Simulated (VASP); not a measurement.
Here is a VASP 6.6.1 calculation.

INCAR

```
SYSTEM = TiO
PREC = Accurate
ENCUT = 600
EDIFF = 1E-6
ISMEAR = -1
SIGMA = 0.05
LREAL = .False.
LASPH = .True.
NELM = 60
ALGO = Fast
ISIF = 3
LWAVE = .False.
LCHARG = .False.
GGA = PE
IBRION = 2
NSW = 60
EDIFFG = -0.01
PSTRESS = 0
```

The input KPOINTS:

```
Automatic mesh
0
Gamma
  9 9 7
  0 0 0
```

The input POSCAR:

```
TiO
1.0
    3.0093900000      0.0000000000      0.0000000000
    0.0000000000      3.0093900000      0.0000000000
    0.0000000000      0.0000000000      3.6804200000
Ti O
1 1
Direct
    0.0000000000      0.0000000000      0.0000000000
    0.0000000000      0.0000000000      0.5000000000
```

Potentials or basis: VASP PAW PBE potentials, release 64 (Ti_sv, O).

Launch:

```bash
$ cat potpaw_PBE.64/Ti_sv/POTCAR potpaw_PBE.64/O/POTCAR > POTCAR
$ mpirun -np 1 vasp_std > vasp.out
```

(1) What does it give for the space group after relaxing (to 0.05 Å)?

(2) What does it give for the band gap on the k mesh?

Answers

(1) P4/mmm (No. 123).

(2) none (metal or under the smearing width).

Caveat: semilocal functionals often make such compounds metallic where correlation or magnetic order opens a gap, which also shifts bond lengths.

Timing: the PBE cell relaxation behind this (2 atoms in its input) took 40 s (wall time) on one MPI rank of Intel Xeon Platinum 8488C (Sapphire Rapids). The host was shared with other jobs.
